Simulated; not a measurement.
Ba2CdS3 as one 6-atom ordering (I4/mmm) on the rocksalt lattice, relaxed with r2SCAN. It is tetragonal, I4/mmm (No. 139); a = 4.433 Å, c = 17.909 Å in the conventional setting, 29.33 Å³ an atom. Around Ba lie 6 S at 2.89–3.36 Å; around S lie 1 Cd at 2.70 Å and 5 Ba at 3.14–3.36 Å; around S lie 2 Ba at 2.89 Å and 4 Cd at 3.13 Å; around Cd lie 6 S at 2.70–3.13 Å.

```cif
data_structure
_symmetry_space_group_name_H-M 'I4/mmm'
_symmetry_Int_Tables_number 139
_cell_length_a 4.4330
_cell_length_b 4.4330
_cell_length_c 17.9088
_cell_angle_alpha 90.000
_cell_angle_beta 90.000
_cell_angle_gamma 90.000
_cell_volume 351.94
loop_
_atom_site_label
_atom_site_type_symbol
_atom_site_symmetry_multiplicity
_atom_site_Wyckoff_symbol
_atom_site_fract_x
_atom_site_fract_y
_atom_site_fract_z
_atom_site_occupancy
Ba1 Ba 4 e 0.50000 0.50000 0.33838 1
S1 S 4 e 0.50000 0.50000 0.15095 1
S2 S 2 a 0.00000 0.00000 0.00000 1
Cd1 Cd 2 b 0.50000 0.50000 0.00000 1
```

3 runs of a plane-wave code on this cell differ in the functional (and in the settings that go with it). Levels are in eV from each run's valence top; v1 is the last filled band, c1 the first empty one.

Run A, mean stress +0.4 GPa (compression positive):

| point | v5 | v3 | v1 | c1 | c2 | c3 |
| --- | --- | --- | --- | --- | --- | --- |
| Γ | -0.47 | -0.23 | -0.17 | 1.51 | 2.12 | 2.92 |
| X | -0.69 | -0.57 | -0.43 | 2.08 | 2.41 | 2.98 |
| P | -0.69 | -0.53 | -0.51 | 2.17 | 2.66 | 2.66 |
| N | -1.53 | -0.78 | -0.01 | 3.39 | 3.72 | 4.70 |

Run B, mean stress -0.4 GPa (compression positive):

| point | v5 | v3 | v1 | c1 | c2 | c3 |
| --- | --- | --- | --- | --- | --- | --- |
| Γ | -0.60 | -0.27 | -0.24 | 3.02 | 3.67 | 4.52 |
| X | -0.88 | -0.71 | -0.56 | 3.72 | 3.96 | 4.58 |
| P | -0.87 | -0.66 | -0.63 | 3.80 | 4.23 | 4.23 |
| N | -1.76 | -0.92 | 0.00 | 5.17 | 5.29 | 6.42 |

Run C, mean stress -0.3 GPa (compression positive):

| point | v5 | v3 | v1 | c1 | c2 | c3 |
| --- | --- | --- | --- | --- | --- | --- |
| Γ | -0.59 | -0.26 | -0.24 | 2.37 | 2.98 | 3.82 |
| X | -0.84 | -0.68 | -0.54 | 3.03 | 3.27 | 3.88 |
| P | -0.84 | -0.64 | -0.61 | 3.11 | 3.53 | 3.53 |
| N | -1.72 | -0.89 | 0.00 | 4.45 | 4.61 | 5.71 |

Question: Match the runs to PBE, HSE06, PBE0.

Answer: A is PBE, B is PBE0, C is HSE06. In order of the gap: PBE 1.51, HSE06 2.37, PBE0 3.02 eV.

These are computed values for a spin-unpolarised cell that may be hypothetical; none is a measurement.

The runs are scalar-relativistic, without spin-orbit coupling.

The program warns that its thresholds are loose for a hybrid's stress.
